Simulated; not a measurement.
## ScSb₃S: competing structures

Method: DFT PBE, scalar-relativistic, plane waves, PAW. Settings: cutoff 420 eV, Γ-centred meshes spaced at most about 0.3 Å⁻¹, and about 0.25 Å⁻¹ or finer for metals (2π included), Gaussian smearing. Spin is collinear in cells that carry moments; the others ran without spin or lost their moments.

Energies over the elements count from the elements' standard structures at the same level, with no fitted energy shifts.

All energies are static (0 K, no zero-point motion). Larger cells and other orderings weren't all tried, so the list isn't exhaustive. No dispersion correction is applied, so the spacing and binding between layers, chains or molecules are poorly described (P4mm), and this can change margins and order among such cells. Spin–orbit coupling, which can matter for Sb, is left out. The reference form of S is held partly by dispersion forces, which this level lacks. Another magnetic order may lie lower.

Invented guesses were relaxed alike, and ends that match in structure, energy and magnetic state were merged. ΔE counts from the first row. Coordination counts S or Sb atoms around Sc (for each partner element, those within 1.25 times its shortest distance or 1.15 times the sum of covalent radii, where it is the nearest in units of that sum or under 1.3; a plus sign parts groups by distance over the sum of covalent radii; a slash parts the counts of unlike sites). The ends were matched against large subsets of the Crystallography Open Database and the Materials Project, so a missing match doesn't prove that a structure is unreported.

| # | reached from | type and space group | atoms | Å³/atom | coordination | ΔE (meV/atom) | gap on mesh (eV) | moments | in databases |
| --- | --- | --- | --- | --- | --- | --- | --- | --- | --- |
| 1 | random cell | P6/mmm (No. 191) | 5 | 32.0 | Sc 2+6 | 0 | 0.00 | none | no match |
| 2 | NdBPt3 type (P4mm) | P4mm (No. 99) | 5 | 32.4 | Sc 8 | 59 | 0.00 | none | no match |
| 3 | Ag3SI type (R3) | R3 (No. 146) | 5 | 30.4 | Sc 6 | 80 | 0.00 | none | no match |
| 4 | random cell | P4/mmm (No. 123) | 5 | 34.0 | Sc 4 | 322 | 0.00 | none | no match |
| 5 | random cell | P4/mmm (No. 123) | 10 | 61.5 | Sc 2/2+4+4 | 343 | 0.00 | none | no match |
| 6 | random cell | antiperovskite, Pm-3m (No. 221) | 5 | 31.9 | Sc 6 | 655 | 0.00 | parallel, 0.8 μB | no match |

The lowest: Space group P6/mmm (No. 191), hexagonal, a = 6.200 Å, c = 4.811 Å. Around Sc lie 2 S at 2.41 Å and 6 Sb at 3.10 Å; Sb has 4 Sb at 3.10 Å and 2 Sc at 3.10 Å; S has 2 Sc at 2.41 Å. Its energy over the elements is −0.18 eV/atom. It lies below the elements, which doesn't yet make it stable against other compounds or structures. An observed structure of this formula, if there is one, may be missing.

```
CELL_PARAMETERS angstrom
6.19990 0.00000 0.00000
-3.09995 5.36927 0.00000
0.00000 0.00000 4.81073
ATOMIC_POSITIONS crystal
Sc 0.00000 0.00000 0.00000
Sb 0.50000 0.00000 0.00000
Sb 0.00000 0.50000 0.00000
Sb 0.50000 0.50000 0.00000
S 0.00000 0.00000 0.50000
```

The second: Space group P4mm (No. 99), tetragonal, a = 4.574 Å, c = 7.736 Å. Sc has 4 Sb at 2.94 Å and 4 Sb at 3.30 Å; around Sb on a site of symmetry 4mm lie 4 Sc at 3.30 Å, 4 Sb at 3.39 Å, 1 S at 3.68 Å and 1 S at 4.05 Å; Sb on a site of symmetry 2mm is surrounded by 2 S at 2.77 Å, 2 Sc at 2.94 Å and 6 Sb at 3.23–3.39 Å; around S lie 4 Sb at 2.77 Å, 1 Sb at 3.68 Å and 1 Sb at 4.05 Å. Counting S or Sb atoms around Sc, the first has Sc 2+6 and the second has Sc 8. Cells relaxed within their symmetry can be saddle points. Some types were kept out of the candidates beforehand, so the set may lack a known form.
